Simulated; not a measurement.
## Structure relaxation of ZrRe2

All numbers below come from an electronic-structure code, DFT PBE, scalar-relativistic, plane waves, PAW. Cutoff 420 eV, Γ-centred k mesh, Gaussian smearing, no spin polarisation in the final step.

ZrRe2 was placed on the Cu2Sb structure type (P4/nmm, No. 129), with Zr in place of Sb, Re in place of Cu, at a guessed volume.

```xyz
6
Lattice="4.0424 0.0000 0.0000 0.0000 4.0424 0.0000 0.0000 0.0000 6.1679" Properties=species:S:1:pos:R:3 pbc="T T T"
Zr    0.0000    2.0212    4.3175
Zr    2.0212    0.0000    1.8504
Re    0.0000    0.0000    0.0000
Re    2.0212    2.0212    0.0000
Re    0.0000    2.0212    1.6653
Re    2.0212    0.0000    4.5026
```

Steps on the 4×4×4 mesh (6 atoms). 8 of 10 steps are shown, and the free energy counts from the last. Trial steps that were taken back and renewals of the plane-wave basis can be among the rows.

| step | ΔF (meV/atom) | V (Å³/atom) | P (GPa) | largest force component (eV/Å) |
| --- | --- | --- | --- | --- |
| 1 | 378.4 | 16.80 | 22.23 | 2.691 |
| 2 | 123.8 | 19.22 | -7.90 | 2.551 |
| 3 | 35.3 | 19.17 | -5.18 | 1.713 |
| 4 | 8.3 | 18.98 | 1.06 | 0.609 |
| 5 | 2.7 | 19.04 | 0.46 | 0.206 |
| 6 | 2.0 | 19.07 | 0.04 | 0.037 |
| 7 | 0.1 | 19.07 | 0.10 | 0.040 |
| 10 | 0.0 | 19.15 | -0.32 | 0.017 |

Steps on the 10×10×6 mesh (6 atoms). 4 of 6 steps are shown, and the free energy counts from the last.

```csv
step,ΔF (meV/atom),V (Å³/atom),P (GPa),largest force component (eV/Å)
1,3.4,19.15,-0.02,0.366
2,0.8,19.41,-0.45,0.166
3,0.1,19.30,0.18,0.037
6,0.0,19.31,0.00,0.002
```

A final relaxation ran on a 10×10×6 mesh. The relaxed crystal, P4/nmm (No. 129):

```
Zr Re
1.0
     4.19986    0.00000    0.00000
     0.00000    4.19986    0.00000
     0.00000    0.00000    6.56796
Zr Re
2 4
Direct
  0.00000 0.50000 0.64835
  0.50000 0.00000 0.35165
  0.00000 0.00000 0.00000
  0.50000 0.50000 0.00000
  0.00000 0.50000 0.21493
  0.50000 0.00000 0.78507
```

```json
{"Volume per atom": "19.31 Å³", "Density": "13.29 g/cm³", "Energy over the elements": "0.13 eV/atom", "Gap on the 10×10×6 mesh": "0 eV (a metal)"}
```

The zero of energy is the elements' standard structures at the same level; no fitted shifts are applied.

The final run used a 10×10×6 mesh on its 6-atom cell and 0.10 eV smearing. The k mesh leaves about 4 meV/atom of noise in metals. Spin–orbit coupling is left out.

A structure relaxed within its symmetry needn't be a true minimum.

Cost: 3 runs of about 7.8 core-minutes in all, on Arm Neoverse N1 (shared hosts).